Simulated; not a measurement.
## Structure search for Cs3LaF2

Method: DFT PBE, scalar-relativistic, plane waves, PAW. All cells share a 420 eV cutoff and Γ-centred k meshes spaced at most about 0.3 Å⁻¹ (about 0.25 or finer for metals, 2π included). No spin polarisation.

The zero of energy is the elements' standard structures at the same level (F₂ as a molecule); no fitted shifts are applied.

Temperature and zero-point effects are left out. Larger cells and other orderings weren't all tried, so the list isn't exhaustive.

Invented guesses were relaxed alike, and ends that match in structure were merged. ΔE counts from the first row. Coordination counts F atoms around Cs and La (those within 1.25 times the shortest such distance or 1.15 times the sum of covalent radii, 1.27 where that leaves under three; a plus sign parts nearer from farther groups; the shortest distance is added where it exceeds 1.18 times the sum of covalent radii; a slash parts the counts of unlike sites). The ends were matched against large subsets of the Crystallography Open Database and the Materials Project, so a missing match doesn't prove that a structure is unreported.

| # | reached from | type and space group | atoms | Å³/atom | coordination | ΔE (meV/atom) | gap on mesh (eV) | in databases |
| --- | --- | --- | --- | --- | --- | --- | --- | --- |
| 1 | AlSi3W2 type (P4mm) | P4mm (No. 99) | 6 | 39.4 | Cs 4/4 from 3.6 Å/5, La 5+4 from 6.2 Å | 0 | 0.00 | no match |
| 2 | random cell | P6/mmm (No. 191) | 6 | 38.5 | Cs 4, La 6 from 4.9 Å | 85 | 0.00 | no match |
| 3 | random cell | P4/mmm (No. 123) | 6 | 52.6 | Cs 2/4 from 4.3 Å, La 4 from 4.3 Å | 985 | 0.00 | no match |

The lowest: Space group P4mm (No. 99), tetragonal, a = 3.839 Å, c = 16.028 Å. Cs on its first site has 1 F at 2.79 Å, 4 F at 3.02 Å, 5 Cs at 3.74–3.84 Å, 4 F at 4.74 Å, 4 Cs at 4.83 Å and 8 Cs at 5.36–5.43 Å; Cs on its second site has 4 F at 3.64 Å, 5 Cs at 3.74–3.84 Å, 4 La at 4.77 Å and 8 Cs at 5.36–5.43 Å; around Cs on its third site lie 4 F at 2.97 Å, 4 Cs at 3.84 Å, 1 La at 4.37 Å and 4 Cs at 4.83 Å; around La lie 4 La at 3.84 Å, 1 Cs at 4.37 Å and 4 Cs at 4.77 Å; around F on its first site lie 1 Cs at 2.79 Å and 4 Cs at 2.97 Å; 1 more site not described. Its energy over the elements is −1.43 eV/atom. It lies below the elements, which doesn't yet make it stable against other compounds or structures. An observed structure of this formula, if there is one, may be missing.

```
Cs La F
1.0
     3.83878    0.00000    0.00000
     0.00000    3.83878    0.00000
     0.00000    0.00000   16.02840
Cs La F
3 1 2
Direct
  0.00000 0.00000 0.64525
  0.00000 0.00000 0.41171
  0.50000 0.50000 0.89422
  0.50000 0.50000 0.16695
  0.00000 0.00000 0.81911
  0.50000 0.50000 0.56275
```

The second: Space group P6/mmm (No. 191), hexagonal, a = 8.466 Å, c = 3.720 Å. Cs is surrounded by 4 F at 3.07 Å, 2 Cs at 3.72 Å, 4 Cs at 4.23 Å and 4 La at 4.62 Å; around La lie 2 La at 3.72 Å and 12 Cs at 4.62 Å; F has 6 Cs at 3.07 Å and 2 F at 3.72 Å. Counting F atoms around Cs and La, the first has Cs 4/4 from 3.6 Å/5, La 5+4 from 6.2 Å and the second has Cs 4, La 6 from 4.9 Å. Cells relaxed within their symmetry can be saddle points. Some candidate types were left out of the draw beforehand, so a known form may be missing.
